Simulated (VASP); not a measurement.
A run of VASP 6.6.1 is set up as follows.

The input INCAR:

```
SYSTEM = Zr3C2
PREC = Accurate
ENCUT = 520
EDIFF = 1E-6
ISMEAR = 0
SIGMA = 0.1
LREAL = .FALSE.
LASPH = .TRUE.
NELM = 60
ALGO = Normal
ISIF = 2
LWAVE = .FALSE.
LCHARG = .FALSE.
GGA = PE
NBANDS = 30
```

File KPOINTS:

```
Automatic mesh
0
G
  4 4 6
  0 0 0
```

POSCAR

```
Zr3C2
1.0
    4.4427503300      0.0000000000      0.0000000000
    0.0000000000      4.4427503300      0.0000000000
    0.0000000000      0.0000000000      3.4381901400
Zr C
3 2
Direct
    0.0000000000      0.5000000000      0.0000000000
    0.5000000000      0.0000000000      0.0000000000
    0.5000000000      0.5000000000      0.0000000000
    0.5000000000      0.5000000000      0.5000000000
    0.0000000000      0.0000000000      0.5000000000
```

Potentials or basis: VASP PAW PBE potentials, release 64 (Zr_sv, C).

Command:

```sh
$ cat potpaw_PBE.64/Zr_sv/POTCAR potpaw_PBE.64/C/POTCAR > POTCAR
$ mpirun -np 1 vasp_std > vasp.out
```

**Question.** Predict the pressure.

**Answer.** 69.1 GPa.

**Question.** Estimate the band gap on the k mesh.

**Answer.** None (metal or under the smearing width).

Stress tensor (GPa, compression positive):
```
68.99  0.00  0.00
 0.00 68.99  0.00
 0.00  0.00 69.27
```

Caveat: the pressure on the cell as given is tens of GPa.

Cost: the PBE single point behind this (5 atoms in its input) took 41 s of wall time on one MPI rank of Intel Xeon Platinum 8488C (Sapphire Rapids). The host was shared with other jobs.
